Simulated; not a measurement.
Level of theory: DFT PBE, scalar-relativistic, plane waves, PAW. All cells share a 420 eV cutoff and Γ-centred k meshes spaced about 0.3 Å⁻¹ or finer (0.25 for metals, 2π included). No spin polarisation.

Relaxed structures of Ti2TeP2, with energies over the first row. Coordination counts P or Te atoms around Ti (for each partner element, those within 1.25 times its shortest distance or 1.15 times the sum of covalent radii, where it is the nearest in units of that sum or under 1.3; a plus sign parts groups by distance over the sum of covalent radii).

```csv
#,form,sites,V (Å³/atom),coordination,ΔE (meV/atom)
1,Cmmm,Ti 4e; Te 2a; P 4j,18.7,Ti 6,0
2,I4/mmm,Ti 4d; Te 2a; P 4e,17.8,Ti 8,28
3,Immm,Ti 4j; Te 2a; P 4j,19.1,Ti 5+2,50
```

A further structure, relaxed alike:

```cif
data_structure
_symmetry_space_group_name_H-M 'I4/mmm'
_symmetry_Int_Tables_number 139
_cell_length_a 3.5855
_cell_length_b 3.5855
_cell_length_c 13.3382
_cell_angle_alpha 90.000
_cell_angle_beta 90.000
_cell_angle_gamma 90.000
_cell_volume 171.47
loop_
_atom_site_label
_atom_site_type_symbol
_atom_site_symmetry_multiplicity
_atom_site_Wyckoff_symbol
_atom_site_fract_x
_atom_site_fract_y
_atom_site_fract_z
_atom_site_occupancy
Ti1 Ti 4 e 0.50000 0.50000 0.11752 1
Te1 Te 2 a 0.00000 0.00000 0.00000 1
P1 P 4 d 0.00000 0.50000 0.25000 1
```

Q: Place it among the others.

A: It is the highest, 80 meV/atom above row 1, with space group I4/mmm (No. 139) and 17.1 Å³/atom. Counting P or Te atoms around Ti, this cell has Ti 8 and row 1 has Ti 6. Row 1 holds P–P pairs (shortest 2.35 Å); in this cell the shortest P–P distance is 2.54 Å, near bonding range too. Around Ti lie 4 P at 2.52 Å and 4 Te at 2.98 Å; around Te lie 8 Ti at 2.98 Å; around P lie 4 Ti at 2.52 Å and 4 P at 2.54 Å.

The k mesh leaves some 4 meV/atom of noise in the energy of each metallic cell. Spin–orbit coupling, which can matter for Te, is left out. A magnetic state wasn't ruled out in cells without spin, among them I4/mmm at 17.1 Å³/atom. Trial moments fell under 0.15 μB along the way in Cmmm, I4/mmm and Immm; another start might hold them. With atoms moved at random, row 1 came back. Row 2, row 3 and the further cell had no clear such test and can be saddle points.

Wall time of the runs, where recorded: PBE single point (4 runs, 5 atoms), 23 to 76 s each on one thread; PBE cell relaxation (4 runs, 5 atoms), 80 s to 3.4 min each on one thread; PBE phonon run, 12 min on 3 threads. They ran on Arm Neoverse V1. Launch command of the longest: `dft run input.yaml --threads 3 --pin off --max-ram 7680MiB --backend cpu --events-out ev --progress --plain --runs-dir out`. The times give a sense of scale, and aren't a controlled comparison. The hosts were shared with other jobs. The program was a development build.
